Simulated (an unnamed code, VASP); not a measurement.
**BeTe: VASP beside the unnamed code**

INCAR

```
PREC = Accurate ; ENCUT = 600
EDIFF = 1E-6 ; ISMEAR = 0
SIGMA = 0.1 ; LREAL = F
LASPH = T ; NELM = 100
ALGO = Normal ; ISIF = 3
LWAVE = F ; LCHARG = F
GGA = PE ; IBRION = 2
NSW = 90 ; EDIFFG = -0.04
```

Contents of KPOINTS:

```
regular mesh
0
Gamma
  6 6 6
```

File POSCAR:

```
BeTe
1.0
   -1.6250592300      2.2494250700      3.1303702000
    1.6250592300     -2.2494250700      3.1303702000
    1.6250592300      2.2494250700     -3.1303702000
Be Te
1 1
Direct
    0.5000000000      0.5000000000      0.0000000000
    0.0000000000      0.0000000000      0.0000000000
```

Input for the unnamed code:

```yaml
crystal:
  lattice:
    - [-1.62505923, 2.24942507, 3.1303702]
    - [1.62505923, -2.24942507, 3.1303702]
    - [1.62505923, 2.24942507, -3.1303702]
  atoms:
    - { symbol: Be, position: [0.5, 0.5, 0.0] }
    - { symbol: Te, position: [0.0, 0.0, 0.0] }
basis:
  ecutwfc: 420
kpoints:
  mp_grid: { grid: [6, 6, 6] }
hamiltonian:
  xc: pbe
scf:
  occupations: { method: gaussian, width: 0.1 }
  lower_state_search: "off"
output:
  forces: true
  stress: true
  eigenvalues: true
relax:
  adjacent_minimum: "off"
  f_tol: 0.04
  max_steps: 70
  cell: { stress_tol: 0.4 }
```

Alike in both runs: task relaxation of cell and atoms; functional PBE; k mesh 6 × 6 × 6; occupations gaussian, width 0.1 eV; no spin polarisation.

|  | VASP | unnamed code |
| --- | --- | --- |
| version | VASP 6.6.1 | unnamed code |
| potentials or method | VASP PAW PBE potentials, release 64 (Be, Te) | scalar-relativistic, plane waves, PAW |
| plane-wave cutoff (eV) | 600 | 420 |
| valence electrons in the cell | 8 | 18 |

The unnamed code gave:

* gap on the k mesh at the Fermi level, each at its own relaxed structure (eV): none
* relaxed volume (Å³/atom): 19.22
* relaxed cell length with the largest relative difference (Å): 3.793
* energy change over the relaxation (meV/atom): -336

**Question.** What did VASP give for the same quantities?

**Answer.** gap on the k mesh at the Fermi level, each at its own relaxed structure (eV): none; relaxed volume (Å³/atom): 19.25; relaxed cell length with the largest relative difference (Å): 3.784; energy change over the relaxation (meV/atom): -334.

A gap of «none» marks a metal or a gap that the smearing closes. The two sets of potentials don't hold the same shells in valence.

Caveats: the k mesh is coarse (spacing up to 0.40 Å⁻¹), so the values aren't converged; the volume moved by over 15 % (VASP). The runs have no spin-orbit coupling, so splittings on Te are missing.

Time and hardware:

|  | VASP | unnamed code |
| --- | --- | --- |
| wall time | not given | 5.1 s |
| run on | 1 core | 1 thread |
| processor | Intel Xeon Platinum 8488C (Sapphire Rapids) | AMD EPYC 9R05 (Zen 5) |
| launch command | `mpirun -np 1 vasp_std > vasp.out` | `dft run input.yaml --threads 1 --pin off --max-ram 2560MiB --backend cpu --events-out ev --progress --plain --runs-dir out` |

Each run was timed once on a host shared with other jobs, which can slow it. The unnamed code's time covers its whole relaxation, of 10 steps. The unnamed code was a development build. These times show the scale of the cost.
